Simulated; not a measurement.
Stability checks on a candidate for SiGeO₄

The cell was found from a structure generator's guess, not taken from experiment.

All numbers below come from DFT PBE, scalar-relativistic, plane waves, PAW. The final run on the 6-atom cell used 420 eV, a Γ-centred 6×6×6 mesh, 0.02 eV smearing and no spin polarisation.

```cif
data_structure
_symmetry_space_group_name_H-M 'P 1'
_symmetry_Int_Tables_number 1
_cell_length_a 5.1718
_cell_length_b 5.1718
_cell_length_c 5.1718
_cell_angle_alpha 121.726
_cell_angle_beta 121.726
_cell_angle_gamma 87.036
_cell_volume 95.13
loop_
_atom_site_label
_atom_site_type_symbol
_atom_site_fract_x
_atom_site_fract_y
_atom_site_fract_z
_atom_site_occupancy
Si1 Si 0.00000 0.00000 0.00000 1
Ge1 Ge 0.25000 0.75000 0.50000 1
O1 O 0.64067 0.75172 0.63294 1
O2 O 0.24828 0.88122 0.88895 1
O3 O 0.11878 0.00773 0.36706 1
O4 O 0.99227 0.35933 0.11105 1
```

The zero of energy is the elements' standard structures at the same level (O₂ as a molecule); no fitted shifts are applied.

Problem. These tests were run: energy against the elements; random kick, then relaxation without symmetry; phonons on a 2×2×2 q mesh; elastic tensor. What do they show?

Solution.

| test | result |
| --- | --- |
| energy against the elements | −2.176 eV/atom |
| random kick, then relaxation without symmetry | returns |
| phonons on a 2×2×2 q mesh | no imaginary mode on the mesh, but the interpolation dips to 13i cm⁻¹ between its points |
| elastic tensor | least eigenvalue 22 GPa |

It fails none of these tests outright. Other phases of the system weren't compared here, so this isn't yet thermodynamic stability. Undecided within the accuracy: phonons on a 2×2×2 q mesh.

The kick test ran on a coarse mesh. The run for the phonons used a 6×6×6 k mesh. The run for the elastic tensor used a 6×6×6 k mesh.

Wall-clock times, where recorded: PBE single point (6 atoms), 14 s; PBE cell relaxation (2 runs, 6 atoms), 73 s to 2.8 min each; PBE elastic-constant run (6 atoms), 34 min; PBE phonon run, 41 min. They ran on one thread of Intel Xeon at 2.5 GHz (Skylake/Cascade Lake). Launch command: `dft run input.yaml --threads 1 --pin off --max-ram 2560MiB --backend cpu --events-out ev --progress --plain --runs-dir out`. The times give a sense of scale, and aren't a controlled comparison. The hosts were shared, and the program was a development build.
